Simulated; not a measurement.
# Al3BP4 (ordering on zincblende): the band gap by level of theory

All numbers come from an electronic-structure code. The calculation is spin-unpolarised, and the structure need not be a phase that has been made.

The cell is Al3BP4, ordered on the zincblende lattice (P-4m2) with 8 atoms a cell; cell and atoms were relaxed with r2SCAN. The symmetry is P-4m2 (No. 115, tetragonal); a = 3.677 Å, c = 10.779 Å in the conventional setting, 18.22 Å³ an atom. B has 4 P at 2.13 Å; P has 2 B at 2.13 Å and 2 Al at 2.34 Å; Al has 4 P at 2.33–2.34 Å; P has 4 Al at 2.33 Å; Al has 4 P at 2.33 Å.

```
B P Al
1.0
     3.67711    0.00000    0.00000
     0.00000    3.67711    0.00000
     0.00000    0.00000   10.77944
B P Al
1 4 3
Cartesian
  0.0000 0.0000 0.0000
  0.0000 1.8386 1.0733
  1.8386 0.0000 3.9563
  0.0000 1.8386 6.8232
  1.8386 0.0000 9.7061
  1.8386 1.8386 2.5257
  0.0000 0.0000 5.3897
  1.8386 1.8386 8.2537
```

Band edges at fixed r2SCAN geometry:
```json
{"level": "PBE", "k mesh": "8×8×4", "gap (eV)": "0.98", "kind": "direct", "edges": "Γ", "least direct gap (eV)": "0.98", "rough cost": "30 core-seconds"}
{"level": "r2SCAN", "k mesh": "8×8×4", "gap (eV)": "1.25", "kind": "direct", "edges": "Γ", "least direct gap (eV)": "1.25", "rough cost": "40 core-seconds"}
{"level": "HSE06", "k mesh": "4×4×2", "gap (eV)": "1.72", "kind": "direct", "edges": "Γ", "least direct gap (eV)": "1.72", "rough cost": "2.1 core-minutes"}
{"level": "PBE0", "k mesh": "4×4×2", "gap (eV)": "2.43", "kind": "direct", "edges": "Γ", "least direct gap (eV)": "2.43", "rough cost": "2.1 core-minutes"}
```
PBE: smearing of 0.02 eV; the others have fixed occupations.
Wave cutoffs: 420 eV, 500 eV (r2SCAN).
Costs come from shared machines and give only the order; PBE's includes the band path. The runs had 4 threads of Arm Neoverse V2, on a shared host.

The HSE06 gap is direct at Γ: 1.72 eV. With r2SCAN, at Γ the top three valence levels group as 2+1 from the top, spread over 267 meV.

r2SCAN covers 35 % of the step from PBE to HSE06, while HSE06 needs about 3 times r2SCAN's rough cost (on a coarser mesh). All these functionals give a gap of the same kind, direct.

r2SCAN (ground state on 6×6×2): ε∞: 8.18 along x and y, 8.09 along z. Born charges, averaged over directions: B +1.20, P -2.27 to -1.57, Al +2.11 to +2.27 e.

The meshes of the hybrids are coarse, so their gaps aren't converged to the digits shown.

The splittings at Γ are without spin-orbit coupling, which regroups them where it is of like size.
